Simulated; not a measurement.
Wurtzite AlP, relaxed with r2SCAN: it is hexagonal, P6_3mc (No. 186); conventional cell a = 3.867 Å, c = 6.352 Å, 20.56 Å³ an atom. Al has 4 P at 2.37–2.38 Å; P has 4 Al at 2.37–2.38 Å. One-shot G0W0@PBE on a 6×6×2 mesh (contour deformation, no spin-orbit coupling), from a PBE gap of 1.950 eV over the mesh points (the G0W0 gap is indirect on the mesh); the number N of bands summed and the screening cutoff rise together. (Calculated; spin-unpolarised; the phase may be known or hypothetical.)

```tsv
N	cutoff (eV)	1000/N	G0W0 gap (eV)
141	80	7.092	2.618
317	140	3.155	2.753
```

Question: Lay a straight line in 1000/N through these rows.

Answer: The slope is -0.0343 eV per unit of 1000/N and the intercept 2.861 eV.

Question: Predict the gap at N = 576 (210 eV).

Answer: 2.861 + (-0.0343) × 1.736 = 2.801 eV; the run gives 2.804 eV, +0.003 eV from the line.

Question: With that run's result added, what limit do the last two rows suggest?

Answer: Their slope is (2.804 − 2.753)/(1.736 − 3.155) = -0.0359, which meets 1/N = 0 at 2.87 eV, against 2.861 eV from the first line. The two lines nearly agree; the k mesh isn't extrapolated.

Timing: 3 timed runs behind this (inputs of 4 atoms) took 21 s to 10 min of wall time each, on 2 threads of Intel Xeon Platinum 8488C (Sapphire Rapids). Launch command: `dft run input.yaml --threads 2 --pin off --max-ram 3686MiB --backend cpu --events-out ev --progress --plain --runs-dir out`. The hosts were shared, and the program was a development build.
